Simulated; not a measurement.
## Cu in Ru(0001), 2x2: scattering by a point defect

Aim: the resistance that Cu in Ru(0001), 2x2 adds to the host.

Program: an electronic-structure code. Level of theory: plane-wave DFT, PBE, PAW files; ballistic transport by layer matching (Landauer), zero bias; PAW set soft_1, in the first sound run; inputs show where later runs differ. Results are calculated unless marked as measured.

### Step 1. The structure

The cell holds 64 atoms: 63 Ru and 1 Cu. Its edges and angles: a = 5.412 Å, b = 5.412 Å, c = 34.255 Å, α = 90.0°, β = 90.0°, γ = 120.0°. It derives from Ru. Regions: lead, 40 atoms (40 Ru); scattering region, 24 atoms (23 Ru and 1 Cu). The structure is stacked along c, and the current runs across the ab planes.

### Step 2. Transmission at ideal sites

The defect sits in one plane of the supercell, all atoms on ideal sites; the layers about the cell's end are the lead. The mesh across the current, 12×12, is finer than the density's, because channels open and close sharply across the zone. Energies from -0.1 to 0.1 eV in steps of 0.05 eV are too few for the program's thermal sum, so it prints no conductance; for a metal the transmission near the Fermi level serves, at a fraction of the cost.

input.yaml

```yaml
crystal:
  lattice:
    - [5.4116, 0.0, 0.0]
    - [-2.7058, 4.6865830751, 0.0]
    - [0.0, 0.0, 34.2552]
  atoms:
    - { symbol: Ru, position: [0.1666666667, 0.3333333333, 0.03125] }
    - { symbol: Ru, position: [0.1666666667, 0.8333333333, 0.03125] }
    - { symbol: Ru, position: [0.6666666667, 0.3333333333, 0.03125] }
    - { symbol: Ru, position: [0.6666666667, 0.8333333333, 0.03125] }
    - { symbol: Ru, position: [0.3333333333, 0.1666666667, 0.09375] }
    - { symbol: Ru, position: [0.3333333333, 0.6666666667, 0.09375] }
    - { symbol: Ru, position: [0.8333333333, 0.1666666667, 0.09375] }
    - { symbol: Ru, position: [0.8333333333, 0.6666666667, 0.09375] }
    - { symbol: Ru, position: [0.1666666667, 0.3333333333, 0.15625] }
    - { symbol: Ru, position: [0.1666666667, 0.8333333333, 0.15625] }
    - { symbol: Ru, position: [0.6666666667, 0.3333333333, 0.15625] }
    - { symbol: Ru, position: [0.6666666667, 0.8333333333, 0.15625] }
    - { symbol: Ru, position: [0.3333333333, 0.1666666667, 0.21875] }
    - { symbol: Ru, position: [0.3333333333, 0.6666666667, 0.21875] }
    - { symbol: Ru, position: [0.8333333333, 0.1666666667, 0.21875] }
    - { symbol: Ru, position: [0.8333333333, 0.6666666667, 0.21875] }
    - { symbol: Ru, position: [0.1666666667, 0.3333333333, 0.28125] }
    - { symbol: Ru, position: [0.1666666667, 0.8333333333, 0.28125] }
    - { symbol: Ru, position: [0.6666666667, 0.3333333333, 0.28125] }
    - { symbol: Ru, position: [0.6666666667, 0.8333333333, 0.28125] }
    - { symbol: Ru, position: [0.3333333333, 0.1666666667, 0.34375] }
    - { symbol: Ru, position: [0.3333333333, 0.6666666667, 0.34375] }
    - { symbol: Ru, position: [0.8333333333, 0.1666666667, 0.34375] }
    - { symbol: Ru, position: [0.8333333333, 0.6666666667, 0.34375] }
    - { symbol: Ru, position: [0.1666666667, 0.3333333333, 0.40625] }
    - { symbol: Ru, position: [0.1666666667, 0.8333333333, 0.40625] }
    - { symbol: Ru, position: [0.6666666667, 0.3333333333, 0.40625] }
    - { symbol: Ru, position: [0.6666666667, 0.8333333333, 0.40625] }
    - { symbol: Ru, position: [0.3333333333, 0.1666666667, 0.46875] }
    - { symbol: Ru, position: [0.3333333333, 0.6666666667, 0.46875] }
    - { symbol: Ru, position: [0.8333333333, 0.1666666667, 0.46875] }
    - { symbol: Ru, position: [0.8333333333, 0.6666666667, 0.46875] }
    - { symbol: Cu, position: [0.1666666667, 0.3333333333, 0.53125] }
    - { symbol: Ru, position: [0.1666666667, 0.8333333333, 0.53125] }
    - { symbol: Ru, position: [0.6666666667, 0.3333333333, 0.53125] }
    - { symbol: Ru, position: [0.6666666667, 0.8333333333, 0.53125] }
    - { symbol: Ru, position: [0.3333333333, 0.1666666667, 0.59375] }
    - { symbol: Ru, position: [0.3333333333, 0.6666666667, 0.59375] }
    - { symbol: Ru, position: [0.8333333333, 0.1666666667, 0.59375] }
    - { symbol: Ru, position: [0.8333333333, 0.6666666667, 0.59375] }
    - { symbol: Ru, position: [0.1666666667, 0.3333333333, 0.65625] }
    - { symbol: Ru, position: [0.1666666667, 0.8333333333, 0.65625] }
    - { symbol: Ru, position: [0.6666666667, 0.3333333333, 0.65625] }
    - { symbol: Ru, position: [0.6666666667, 0.8333333333, 0.65625] }
    - { symbol: Ru, position: [0.3333333333, 0.1666666667, 0.71875] }
    - { symbol: Ru, position: [0.3333333333, 0.6666666667, 0.71875] }
    - { symbol: Ru, position: [0.8333333333, 0.1666666667, 0.71875] }
    - { symbol: Ru, position: [0.8333333333, 0.6666666667, 0.71875] }
    - { symbol: Ru, position: [0.1666666667, 0.3333333333, 0.78125] }
    - { symbol: Ru, position: [0.1666666667, 0.8333333333, 0.78125] }
    - { symbol: Ru, position: [0.6666666667, 0.3333333333, 0.78125] }
    - { symbol: Ru, position: [0.6666666667, 0.8333333333, 0.78125] }
    - { symbol: Ru, position: [0.3333333333, 0.1666666667, 0.84375] }
    - { symbol: Ru, position: [0.3333333333, 0.6666666667, 0.84375] }
    - { symbol: Ru, position: [0.8333333333, 0.1666666667, 0.84375] }
    - { symbol: Ru, position: [0.8333333333, 0.6666666667, 0.84375] }
    - { symbol: Ru, position: [0.1666666667, 0.3333333333, 0.90625] }
    - { symbol: Ru, position: [0.1666666667, 0.8333333333, 0.90625] }
    - { symbol: Ru, position: [0.6666666667, 0.3333333333, 0.90625] }
    - { symbol: Ru, position: [0.6666666667, 0.8333333333, 0.90625] }
    - { symbol: Ru, position: [0.3333333333, 0.1666666667, 0.96875] }
    - { symbol: Ru, position: [0.3333333333, 0.6666666667, 0.96875] }
    - { symbol: Ru, position: [0.8333333333, 0.1666666667, 0.96875] }
    - { symbol: Ru, position: [0.8333333333, 0.6666666667, 0.96875] }
kpoints:
  mp_grid: { grid: [5, 5, 1] }
hamiltonian:
  xc: pbe
  pseudopotentials: { kind: paw, paw: { folder: soft_1 } }
scf:
  occupations: { method: fermi_dirac, width: 0.1 }
output:
  transmission: { leads: [[0, 8]], kmesh: [12, 12], e_range: [-0.1, 0.1], de: 0.05 }
  write_potential: true
  write_density: true
  volumetric_format: npy
  elf: true
```

Command:

```bash
dft run input.yaml --threads 4 --pin off --max-ram 15360MiB --backend cpu --events-out ev --progress --plain --runs-dir out
```

Numbers of over 12 decimals in the logs are rounded to 6 here.

What it wrote:

```text
Engine: dft, aarch64-unknown-linux-gnu
Pseudopotentials: kind: paw
Pseudopotential: Ru, paw, valence charge 16, recommended cutoff 420 eV (normal), soft_1/Ru.paw
Pseudopotential: Cu, paw, valence charge 19, recommended cutoff 420 eV (normal), soft_1/Cu.paw
Functional definition: PBE
  parameter kappa = 0.804
  parameter beta = 0.066725
  exchange = pbe_x(kappa = kappa, mu = beta*pi^2/3)
  correlation = pbe_c(beta = beta)
Crystal: 64 atoms, lattice volume = 868.777 Å³
Basis set: ecut = 420 eV, 16909 PW (Γ)
Bands: 617, of which v1, the nominal top of the filled ones, is band 514 counted from 1 (513 counted from 0)
Symmetry: 12 space group operations
Space group: P-6m2 (ITA 187), of the structure as read, at distance tolerance 9.5e-5 Å
k-points: 5 of 25 (time reversal used)
Non-local potential: Ru, projectors of the file, l = 0: 3, l = 1: 2, l = 2: 2, l = 3: 1
Non-local potential: Cu, projectors of the file, l = 0: 3, l = 1: 2, l = 2: 3, l = 3: 1
PAW form: soft (Blöchl's): semilocal exchange-correlation on the pseudo side does not see the compensation charge
PAW one-centre angular grid: Ru, 590 points (default); XC on 64 Gauss nodes
PAW one-centre angular grid: Cu, 590 points (default); XC on 64 Gauss nodes
Initial density: superposition of atomic densities (chi_scale 0.1, normalization cell, long waves 78 % of neutral atoms (reshape's long-wave potential 1.78 eV rms, cloud 2.78 Å wide))
Initial wavefunctions: pseudopotential atomic-orbital guess
Functional: x = pbe(κ = 0.804, μ = 0.219515), c = pbe(β = 0.066725)
SCF iter   1: F=—  HF=-377028.487146 eV  |F-HF|=—  |Δ(HF+E_count)|=         —  Δρ=1.27e-1  dr2=1.39e3  ethr=3.10e-3  ⟨swp⟩=5.0  Hψ=9899  notcnv=0  defer=3
preconditioner: auto → Kerker (q_TF=auto, 2.805 Å⁻¹)  [metal: Δε(μ)=0.034 eV  Ē_g=5.341 eV  σ=0.100 eV  W_gap=0.08  n_scr=348 (ndim 8)  ℏωp=28.6 eV  f_vac=0.000  D(μ)=49.28/eV (n_scr^D=484)]
SCF iter   2: F=—  HF=-376994.507313 eV  |F-HF|=—  |Δ(HF+E_count)|=    3.40e1  Δρ=6.24e-2  dr2=5.23e2  ethr=3.10e-3  ⟨swp⟩=2.0  Hψ=5593  notcnv=0  defer=39
SCF iter   3: F=—  HF=-376984.734311 eV  |F-HF|=—  |Δ(HF+E_count)|=    9.77e0  Δρ=1.04e-2  dr2=1.21e0  ethr=3.10e-3  ⟨swp⟩=2.8  Hψ=6325  notcnv=0  defer=44
SCF iter   4: F=—  HF=-376984.640577 eV  |F-HF|=—  |Δ(HF+E_count)|=   9.37e-2  Δρ=3.32e-3  dr2=5.21e0  ethr=1.18e-4  ⟨swp⟩=2.0  Hψ=6331  notcnv=0  defer=44
SCF iter   5: F=—  HF=-376984.622188 eV  |F-HF|=—  |Δ(HF+E_count)|=   1.84e-2  Δρ=1.59e-3  dr2=1.01e0  ethr=1.18e-4  ⟨swp⟩=1.0  Hψ=3035  notcnv=0  defer=44
SCF iter   6: F=—  HF=-376984.627634 eV  |F-HF|=—  |Δ(HF+E_count)|=   5.45e-3  Δρ=2.64e-3  dr2=7.49e-2  ethr=9.86e-5  ⟨swp⟩=1.4  Hψ=3038  notcnv=0  defer=44
SCF iter   7: F=—  HF=-376984.620656 eV  |F-HF|=—  |Δ(HF+E_count)|=   6.98e-3  Δρ=3.17e-4  dr2=2.04e-2  ethr=7.29e-6  ⟨swp⟩=2.0  Hψ=5574  notcnv=0  defer=44
SCF iter   8: F=—  HF=-376984.620673 eV  |F-HF|=—  |Δ(HF+E_count)|=   1.73e-5  Δρ=1.02e-4  dr2=1.00e-3  ethr=1.98e-6  ⟨swp⟩=1.0  Hψ=3035  notcnv=0  defer=44
SCF iter   9: F=—  HF=-376984.620714 eV  |F-HF|=—  |Δ(HF+E_count)|=   4.14e-5  Δρ=4.22e-5  dr2=9.10e-5  ethr=9.74e-8  ⟨swp⟩=2.0  Hψ=5190  notcnv=0  defer=44
SCF iter  10: F=—  HF=-376984.623060 eV  |F-HF|=—  |Δ(HF+E_count)|=   2.35e-3  Δρ=9.48e-6  dr2=4.43e-6  ethr=8.86e-9  ⟨swp⟩=2.0  Hψ=3854  notcnv=0  defer=44
SCF iter  11: F=—  HF=-376984.623060 eV  |F-HF|=—  |Δ(HF+E_count)|=   6.15e-8  Δρ=3.15e-6  dr2=3.04e-7  ethr=4.31e-10  ⟨swp⟩=2.0  Hψ=5479  notcnv=0  defer=44
SCF iter  12: F=-376984.623060 eV  HF=-376984.623060 eV  |F-HF|=1.13e-8  |Δ(HF+E_count)|=   1.17e-8  Δρ=6.33e-7  dr2=1.25e-8  ethr=9.74e-12  ⟨swp⟩=7.2  Hψ=6704  notcnv=0
SCF 1 converged in 12 iterations: F = -376984.623060 eV  dr2 = 1.25e-8
  greatest PAW one-centre occupation: 1.000 electrons in one spin orbital (limit 2), on the Ru atom at site 39 (counted from 0), in its partial waves of l = 0
transmission: 120 of 1197 steps passed
transmission: 240 of 1197 steps passed
[...]
transmission: 1197 of 1197 steps passed
SCF converged after 12 iterations
Free energy (F): -376984.623060 eV
Harris-Foulkes:  -376984.623060 eV  (|F-HF|=1.13e-8)
Internal energy: -376982.496396 eV  (E = F + TS)
E sigma→0 (E₀):  -376983.559728 eV
Entropy (-TS):   -2.126664 eV (-33.229 meV/atom)
Fermi energy:    23.210042 eV
--- Per-component energies (eV) ---
  E_band       = -3920.855299
  E_kinetic    = 29265.011514
  E_local      = -85007.100321  (includes V_loc(G=0)·N_el)
  E_nonlocal   = 26874.457529
  E_hartree    = 28672.200287
  E_xc         = -10787.385852
  E_vxc        = -13644.434598  (∫ρ·V_xc dr)
  E_paw        = -222405.640415  (= ΣΔE_a)
  E_vpaw       = -18753.235392  (= ΣTr[D̂ρ^β])
  E_aug_tail   = 0.040296  (compensation charges beyond the density's cutoff)
  E_ewald      = -143594.079434
  E_smearing   = -2.126664  (= −TS)
  E_closure    = -0.000000  (closes the sum)
  Σ components = -376984.623060   (vs F -376984.623060, Δ=0.00e0)
--- Band table (eV; the first three rows and the last of 5) ---
  k-point 0: bands = [... 510 lower, 23.9592, 23.9592, 23.9687, 23.9789, 24.0017, 24.0017, 24.0891, 24.0891, ... 99 higher]
  k-point 1: bands = [... 510 lower, 23.4666, 23.5831, 23.6160, 23.7039, 23.7162, 23.7169, 23.7551, 23.7578, ... 99 higher]
  k-point 2: bands = [... 510 lower, 22.9674, 22.9798, 22.9915, 23.0083, 23.0639, 23.1400, 23.1931, 23.2217, ... 99 higher]
  k-point 4: bands = [... 510 lower, 22.8494, 22.8570, 22.8730, 23.0413, 23.0713, 23.1374, 23.1746, 23.1872, ... 99 higher]
--- Transmission ---
  basis      : 223 plane waves across, 63 finite elements along
  points     : 19, standing for a mesh of 12 x 12
  energies   : 5 from -0.100000 to 0.100000 eV about the Fermi level, 0.050000 eV apart; the leads are filled to 0.000000 eV, and channels, transmission and decay are at 0.000000 eV
  crystal 0  : Ru8, at the sites [0, 8], period 4.2819 Å, over 32.11 Å; its Hamiltonian steps by up to 2.2 meV
    offset         : up to 0.0000 Å between an atom of the period and one for which it stands
    channels       : 5.930556e0 a spin
    conductance    : none, the energies end too early or step too widely for 300 K: set another output.transmission.e_range or a lower de, or, where they end at an eighth of basis.ecutwfc, a higher one
  junction   : crystal 0 to crystal 0, 1.44 to 31.42 Å
    transmission   : 3.601582e0 a spin
    conductance    : none, the energies end too early or step too widely for 300 K: set another output.transmission.e_range or a lower de, or, where they end at an eighth of basis.ecutwfc, a higher one
```

Elapsed: 7.7 min, on 4 threads of Arm Neoverse V1, shared host; peak memory 8.1 GiB; 27 min of CPU time.

This run has no spin polarisation although its electron count is odd.

This step gave:

- free energy: -376984.6231 eV
- energy at zero smearing: -376983.5597 eV
- Fermi energy: 23.21 eV
- cell area: 25.36 Å²
- transmission per spin nearest the Fermi level: 3.602
- open channels per spin nearest the Fermi level: 5.931
- step of the lead's potential: 2.2 meV

Per spin. Transmission, zone mean against energy, zero at the Fermi level:

```csv
energy (eV),"transmission, zone mean"
-0.1000,3.74
-0.0500,3.72
0.0000,3.60
0.0500,3.57
0.1000,3.30
```

Per spin. Table of open channels, zone mean, lead by energy, zero at the Fermi level:

```csv
energy (eV),"open channels, zone mean, lead"
-0.1000,5.64
-0.0500,6.01
0.0000,5.93
0.0500,5.81
0.1000,5.22
```

Transmission over k1 and k2. At 0.0000 eV from the Fermi level.

Values, 12 rows by 12 columns:
```
3.66 3.65 2.58 2.71 2.71 2.58 3.65 3.66 3.60 2.03 2.03 3.60
2.55 2.58 2.79 3.05 3.13 3.05 2.79 2.58 2.55 2.03 1.56 2.03
2.16 2.71 3.05 4.57 4.28 4.28 4.57 3.05 2.71 2.16 2.03 2.03
2.55 2.71 3.13 4.28 4.56 7.39 4.56 4.28 3.13 2.71 2.55 3.60
3.66 2.58 3.05 4.28 7.39 8.97 8.97 7.39 4.28 3.05 2.58 3.66
3.85 3.65 2.79 4.57 4.56 8.97 8.82 8.97 4.56 4.57 2.79 3.65
3.66 3.66 2.58 3.05 4.28 7.39 8.97 8.97 7.39 4.28 3.05 2.58
2.55 3.60 2.55 2.71 3.13 4.28 4.56 7.39 4.56 4.28 3.13 2.71
2.16 2.03 2.03 2.16 2.71 3.05 4.57 4.28 4.28 4.57 3.05 2.71
2.55 2.03 1.56 2.03 2.55 2.58 2.79 3.05 3.13 3.05 2.79 2.58
3.66 3.60 2.03 2.03 3.60 3.66 3.65 2.58 2.71 2.71 2.58 3.65
3.85 3.66 2.55 2.16 2.55 3.66 3.85 3.66 2.55 2.16 2.55 3.66
```
Columns: k1 (b1) from -0.5 to 0.417; rows upwards: k2 (b2) from -0.5 to 0.417.

Open channels over k1 and k2. At 0.0000 eV from the Fermi level.

Ten even steps from '_' (3.0) to '@' (12.0):
```
--==::....::==--==::::==
..::::::::::::::..::..::
__..::========::..__::::
....::====%%====::....==
--::::==%%@@@@%%==::::--
--==::====@@@@@@====::==
----::::==%%@@@@%%==::::
..==....::====%%====::..
__::::__..::========::..
..::..::..::::::::::::::
--==::::==--==::....::==
----..__..------..__..--
```
Columns: k1 (b1) from -0.5 to 0.417; rows upwards: k2 (b2) from -0.5 to 0.417.

Electrostatic potential energy in the ca plane at fractional y = 0.333, with atoms of Ru and Cu within 0.2 Å of it. With pseudopotentials it is smooth inside the atoms' cores, unlike the true potential.

Ten even steps from '0' (-70 eV) to '9' (24 eV), each cell a mean:
```
99999986689999999976799999999876799999999866
99999986689999999976799999999876899999999866
86579998899975689998899865689988999865799988
41038999999730158999999620269999998410379999
30027999999610038999999500059999998300279999
51148999999831159999999621279999998511489999
86689998899986789998899976799988999866899988
99999986689999999976799999999876799999999866
99999986689999999976799999999876899999999866
86579998899975689998899987899988999865799988
41038999999730158999999742489999998410379999
30027999999610038999999631379999998300279999
51148999999831259999999843589999998511489999
86689998899986789998899987899988999866899988
```
Columns run along c (16.0 Å, from fractional 0.27 to 0.73 of the cell; values clipped at the 3rd and 97th percentile), rows up along a (5.4 Å). Atoms in or near the plane, at fractional coordinates: Ru at (0.28, 0.17), Ru at (0.28, 0.67), Ru at (0.41, 0.17), Ru at (0.41, 0.67), Cu at (0.53, 0.17), Ru at (0.53, 0.67), Ru at (0.66, 0.17), Ru at (0.66, 0.67).

ELF in the ca plane at fractional y = 0.333, with atoms of Ru and Cu within 0.2 Å of it. It is the smooth field of the valence electrons, not physical close to the nuclei.

Values, 8 rows by 16 columns, each cell a mean:
```
0.27 0.27 0.34 0.30 0.28 0.28 0.29 0.35 0.25 0.24 0.26 0.39 0.26 0.27 0.26 0.39
0.43 0.34 0.28 0.28 0.38 0.39 0.28 0.28 0.33 0.44 0.28 0.28 0.29 0.46 0.29 0.29
0.55 0.43 0.30 0.29 0.50 0.50 0.29 0.30 0.42 0.55 0.30 0.29 0.35 0.57 0.36 0.29
0.45 0.34 0.28 0.28 0.39 0.40 0.27 0.27 0.34 0.45 0.28 0.27 0.30 0.48 0.30 0.27
0.27 0.27 0.34 0.30 0.28 0.28 0.29 0.35 0.25 0.24 0.26 0.38 0.26 0.27 0.26 0.39
0.43 0.34 0.28 0.28 0.38 0.39 0.28 0.28 0.20 0.17 0.24 0.29 0.29 0.46 0.29 0.29
0.55 0.43 0.30 0.29 0.50 0.50 0.29 0.30 0.21 0.39 0.26 0.30 0.35 0.57 0.35 0.29
0.45 0.35 0.28 0.28 0.39 0.40 0.28 0.27 0.20 0.18 0.24 0.28 0.30 0.48 0.30 0.27
```
Columns run along c (16.0 Å, from fractional 0.27 to 0.73 of the cell), rows up along a (5.4 Å). Atoms in or near the plane, at fractional coordinates: Ru at (0.28, 0.17), Ru at (0.28, 0.67), Ru at (0.41, 0.17), Ru at (0.41, 0.67), Cu at (0.53, 0.17), Ru at (0.53, 0.67), Ru at (0.66, 0.17), Ru at (0.66, 0.67).

Valence density in the ca plane at fractional y = 0.333, with atoms of Ru and Cu within 0.2 Å of it. It is the smooth field of the valence electrons, not physical close to the nuclei.

Values in e/Å³, 8 rows by 16 columns, each cell a mean:
```
 0  0  1  1  0  0  1  1  0  0  0  1  0  0  0  1
 3  1  1  1  2  2  0  1  1  3  0  1  1  3  1  1
 8  3  0  0  6  6  0  0  3  8  1  0  1  9  1  0
 3  1  1  0  2  2  0  1  1  3  0  1  1  3  1  1
 0  0  1  1  0  0  1  1  0  0  0  1  0  0  0  1
 3  1  1  1  2  2  0  1  1  2  0  1  1  3  1  1
 8  3  0  0  6  6  0  0  5 25  0  0  1  9  1  0
 3  1  1  0  2  2  0  1  1  4  0  1  1  3  1  1
```
Columns run along c (16.0 Å, from fractional 0.27 to 0.73 of the cell), rows up along a (5.4 Å). Atoms in or near the plane, at fractional coordinates: Ru at (0.28, 0.17), Ru at (0.28, 0.67), Ru at (0.41, 0.17), Ru at (0.41, 0.67), Cu at (0.53, 0.17), Ru at (0.53, 0.67), Ru at (0.66, 0.17), Ru at (0.66, 0.67).

Over the solved energies the transmission per spin lies between 3.30 and 3.74, out of 5.72 channels of the lead on average (up to 6.01).

### Step 3. Resistance at ideal sites

This step: plane-wave DFT, PBE, PAW files; ballistic transport by layer matching (Landauer), zero bias; area resistance of the defect plane and resistivity an atomic per cent; PAW set soft_1.

Numbers from this step:

```
area resistance                                                                                 : 0.3483 fΩ m²
T over the leads' mean channel count                                                            : 0.6136
resistivity per at.% scaled from this dense plane, with the factor 3/4 for isotropic scattering : 4.881 µΩ cm
```

Averaged over the energies near the Fermi level, 61.4 % of the channels pass, which makes 0.348 fΩ m².

By hand, with T and the leads' channels N averaged over the energies near the Fermi level: RA = A (h/2e²)(1/T − 1/N) = 25.36×10⁻²⁰ m² × 12 906 Ω × (1/3.631 − 1/5.917) = 0.348 fΩ m². Per atomic per cent: RA × A / V_atom × 0.01 × 3/4 = 4.88 µΩ cm, with the host's V_atom = 13.57 Å³.

(Continued in part 2 of 3.)

[Logs are printed without paths, hosts, clocks, repeated set-up lines and the standing remarks that a program may print on its own settings, such as how far it seeks lower states.]

[Hosts, paths, dates, database ids (printed as entryN), source tags and the programs' standing remarks are cut or masked in the printed files.]
